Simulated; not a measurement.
**RbCd2: from a trial structure to a relaxed crystal**

Computed with an electronic-structure code, DFT PBE, scalar-relativistic, plane waves, PAW. Cutoff 420 eV, Γ-centred k mesh, Gaussian smearing, no spin polarisation in the final step.

A relaxed cell is given with its space group left out.

```
Rb Cd
1.0
     0.00000    4.68121    4.68121
     4.68121    0.00000    4.68121
     4.68121    4.68121    0.00000
Rb Cd
2 4
Direct
  0.50000 0.50000 0.50000
  0.75000 0.75000 0.75000
  0.12500 0.12500 0.12500
  0.62500 0.12500 0.12500
  0.12500 0.12500 0.62500
  0.12500 0.62500 0.12500
```

Formation energies are uncorrected and refer to the elements' standard structures at the same level.

What space group does it have?

Fd-3m (No. 227). Conventional cell: a = 9.362 Å. Around Rb lie 12 Cd at 3.88 Å and 4 Rb at 4.05 Å; Cd is coordinated by 6 Cd at 3.31 Å and 6 Rb at 3.88 Å.

How far does it lie from the elements in energy?

-0.05 eV/atom.

Is it a metal?

Yes, bands cross the Fermi level on the 8×8×8 mesh.

The final run used a 8×8×8 mesh on its 6-atom cell and 0.10 eV smearing. For metals, differences of a few meV/atom aren't resolved. The cell came from a trial start, so RbCd2 may not exist in this structure.

Cost: 5 runs of about 4.7 core-minutes in all, on Arm Neoverse V1 (shared hosts).